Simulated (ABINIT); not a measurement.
The system is Al2HCl.

```
CELL_PARAMETERS angstrom
3.78024 0.00000 0.00000
0.00000 3.78024 0.00000
0.00000 0.00000 5.58577
ATOMIC_POSITIONS crystal
Al 0.00000 0.50000 0.25955
Al 0.50000 0.00000 0.74045
H 0.50000 0.50000 0.50000
Cl 0.00000 0.00000 0.00000
```

The cell was built by a generator and needn't be a form met in nature.

Base run:

| Property | Result |
| --- | --- |
| Program | ABINIT 10.8.3 (patched build) |
| Functional | PW91 |
| Potentials or basis | PseudoDojo NC SR PBE v0.5 stringent |
| Cutoff | 871 eV |
| k mesh | 5 × 5 × 4 |
| Occupations | fermi-dirac, width 0.05 eV |
| Spin | no spin polarisation |

Its results: band gap on the k mesh none (metal or under the smearing width); pressure 3.9 GPa; largest force 2.680 eV/Å.

Problem. The run is repeated on the same cell with these changes: functional from PW91 to LDA-Teter; potentials or basis from PseudoDojo NC SR PBE v0.5 stringent to PseudoDojo NC SR LDA v0.4.1 standard; cutoff from 871 eV to 762 eV. What comes out?

Solution. Band gap on the k mesh none (metal or under the smearing width); pressure 1.2 GPa; largest force 2.439 eV/Å.

Caveats: this build's PW91 may differ from other programs' (some runs); the potentials were made for another functional, which shifts forces and pressure (some runs); forces of over 1 eV/Å show positions far from the minimum, so gaps and moduli don't describe the material at rest (some runs).

Wall times with 4 atoms in the input: LDA-Teter single point, 24 s; PW91 single point, 30 s. They ran on one thread of Arm Neoverse V1. Launch command: `abinit run.abi > log 2>&1`. This isn't a like-for-like benchmark. The hosts were shared, so the times are rough.
